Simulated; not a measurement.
Structures of Si2SnGe: which is lowest?

Plane-wave DFT with scalar-relativistic PAW potentials, cutoff 420 eV, Γ-centred meshes chosen by cell and gap, Gaussian smearing with energies taken to zero width. Every cell was relaxed (cell and atoms) in a run of its own, within the symmetry of its start. Functional: PBEsol.

Relaxed structures (starts from databases or built by putting these elements on another compound's sites):
A. P-4m2, 4 atoms in the computed cell, a = 4.072 Å, c = 5.795 Å; sites (symmetry × multiplicity) Si 2mm. × 2, Sn -4m2 × 1, Ge -4m2 × 1; start: built
B. R3m, 4 atoms in the computed cell, a = 4.080 Å, c = 20.058 Å; sites (symmetry × multiplicity) Si 3m × 3 + 3m × 3, Sn 3m × 3, Ge 3m × 3; start: built

Problem. Rank them by energy. Could pressure change the order?

Solution.
| structure | group | E − E(lowest) (meV/atom) | V (Å³/atom) | gap on mesh (eV) |
| --- | --- | --- | --- | --- |
| A | P-4m2 | 0.0 | 24.03 | 0.12 |
| B | R3m | 8.0 | 24.10 | 0.00 |

A is lowest, 8 meV/atom under B. The lowest is also the densest of these, so pressure wouldn't bring one of the others in at first order. Other structures may lie lower than all of these, and vibrations aren't counted.

Run times: of two timed runs behind this (PBEsol cell relaxation; inputs of 4 atoms), the shorter took 14 s of wall time and the longer 41 s, on 2 to 4 threads of Arm Neoverse V2 or Intel Xeon 6975P-C (Granite Rapids). The hosts were shared with other jobs. The program was a development build.
